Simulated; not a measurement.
All numbers below come from DFT PBE, scalar-relativistic, plane waves, PAW. All cells share a 420 eV cutoff and Γ-centred k meshes spaced at most about 0.3 Å⁻¹ (about 0.25 or finer for metals, 2π included). No spin polarisation.

All energies are static (0 K, no zero-point motion).

Two relaxed structures of BiO₃:

A.

```xyz
16
Lattice="6.6869 0.0000 0.0000 0.0000 6.6869 0.0000 0.0000 0.0000 6.6869" Properties=species:S:1:pos:R:3 pbc="T T T"
Bi    5.8510    0.8359    4.1793
Bi    2.5076    2.5076    2.5076
Bi    0.8359    4.1793    5.8510
Bi    4.1793    5.8510    0.8359
O     4.1793    2.0722    3.7439
O     0.8359    1.2713    2.9430
O     0.4004    5.8510    4.6147
O     6.2864    2.5076    5.4156
O     5.4156    6.2864    2.5076
O     4.6147    0.4004    5.8510
O     1.2713    2.9430    0.8359
O     2.0722    3.7439    4.1793
O     2.9430    0.8359    1.2713
O     3.7439    4.1793    2.0722
O     5.8510    4.6147    0.4004
O     2.5076    5.4156    6.2864
```

B.

```xyz
4
Lattice="4.1954 0.0000 0.0000 0.0000 4.1954 0.0000 0.0000 0.0000 4.1954" Properties=species:S:1:pos:R:3 pbc="T T T"
Bi    0.0000    0.0000    0.0000
O     2.0977    0.0000    0.0000
O     0.0000    2.0977    0.0000
O     0.0000    0.0000    2.0977
```

Problem. Which is lower in energy, and by how much?

Solution. B is lower, by 18 meV/atom. A has space group P4_132 (No. 213), 18.7 Å³/atom and no gap on its mesh; B has the ReO3 type, space group Pm-3m (No. 221), 18.5 Å³/atom and no gap. In A, Bi is surrounded by 6 O at 2.12 Å; O has 2 Bi at 2.12 Å. In B, Bi has 6 O at 2.10 Å; O has 2 Bi at 2.10 Å. Both come from invented guesses.

For metals, differences of a few meV/atom aren't resolved. Spin–orbit coupling, which can matter for Bi, is left out. In Pm-3m an odd number of electrons in the primitive cell allows no gap without spin; a larger cell or a magnetic state could open one. A magnetic state wasn't ruled out in cells without spin, among them Pm-3m. Cells relaxed within their symmetry can be saddle points.
